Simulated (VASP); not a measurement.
# FeO₂: magnetic anisotropy

FeO₂, sheet, 6 atoms in the cell. LDA, DFT+U, spin-orbit coupling, magnetic anisotropy; PAW potentials Fe, O (LDA set).

Method: fixed density (force theorem); Directions run: 3; U: 4 eV on Fe d; Moments started: antiparallel; LDAUTYPE: 2.

## Input

INCAR.step1:
```
SYSTEM = FeO2
PREC = Accurate
ENCUT = 450
EDIFF = 1E-8
NELM = 200
ALGO = Normal
ISMEAR = 0
SIGMA = 0.05
LREAL = .FALSE.
LASPH = .TRUE.
LMAXMIX = 4
LORBIT = 11
LWAVE = .FALSE.
LCHARG = .TRUE.
GGA = CA
VOSKOWN = 1
GGA_COMPAT = .FALSE.
ISYM = 2
LDAU = .TRUE.
LDAUTYPE = 2
LDAUL = 2 -1
LDAUU = 4 0
LDAUJ = 0 0
LDAUPRINT = 1
ISPIN = 2
MAGMOM = 4 -4 0 0 0 0
NBANDS = 32
```

INCAR.step2, as INCAR.step1 but for:
```
- LCHARG = .TRUE.
- ISPIN = 2
- MAGMOM = 4 -4 0 0 0 0
- NBANDS = 32
+ LCHARG = .FALSE.
+ LSORBIT = .TRUE.
+ LORBMOM = .TRUE.
+ MAGMOM = 0 0 4 0 0 -4 0 0 0 0 0 0 0 0 0 0 0 0
+ SAXIS = 0 0 1
+ ICHARG = 11
+ NBANDS = 64
```

INCAR.step3, as INCAR.step2 but for:
```
- SAXIS = 0 0 1
+ SAXIS = 0 -1 0
```

INCAR.step4 changes the same tag again: SAXIS = 1 0 0.

KPOINTS:
```
k-points
0
Gamma
  6 8 1
```

POSCAR:
```
FeO2
1.0
    3.8973140000      0.0000000000      0.0000000000
    0.0000000000     -3.0448680000      0.0000000000
    0.0000000000      0.0000000000    -20.4021323906
Fe O
2 4
Direct
    0.0000000000      0.0000000000      0.4522137447
    0.5000000000      0.5000000000      0.5477862553
    0.5000000000      0.0000000000      0.6078841247
    0.5000000000      0.0000000000      0.4778002579
    0.0000000000      0.5000000000      0.3921158753
    0.0000000000      0.5000000000      0.5221997421
```

Commands (each step's output is kept before the next begins):
```
cat potpaw_LDA.64/Fe/POTCAR potpaw_LDA.64/O/POTCAR > POTCAR
cp INCAR.step1 INCAR
mpirun -np 4 vasp_std > vasp.out
cp INCAR.step2 INCAR
mpirun -np 4 vasp_ncl > vasp.out
cp INCAR.step3 INCAR
mpirun -np 4 vasp_ncl > vasp.out
cp INCAR.step4 INCAR
mpirun -np 4 vasp_ncl > vasp.out
```

## Result

- Largest energy difference between the axes (meV per magnetic atom): 0.35
- Spin moment (muB per cell): 0.00

Energy by direction of the moments:

| Axis (Cartesian) | Energy (meV per magnetic atom) | Orbital moments (muB) |
|---|---|---|
| 0.00 0.00 1.00 | 0.000 | 0.019 -0.019 -0.003 0.001 0.003 -0.001 |
| 0.00 -1.00 0.00 | 0.069 | 0.018 -0.018 0.000 0.001 0.000 -0.001 |
| 1.00 0.00 0.00 | -0.284 | 0.013 -0.013 -0.005 -0.001 0.005 0.001 |

The moments started antiparallel.

DFT+U with 4 eV on Fe d.

Limits: Only antiparallel moments were run, and another order may be the real one; the mesh and smearing weren't varied, so small differences aren't settled; the dipole interaction of the moments (shape anisotropy) isn't included; these are results with U (4 eV on Fe d).

VASP 6.6.1 took 362 s on 4 cores (AMD EPYC 9R45 (Zen 5)), a shared host.
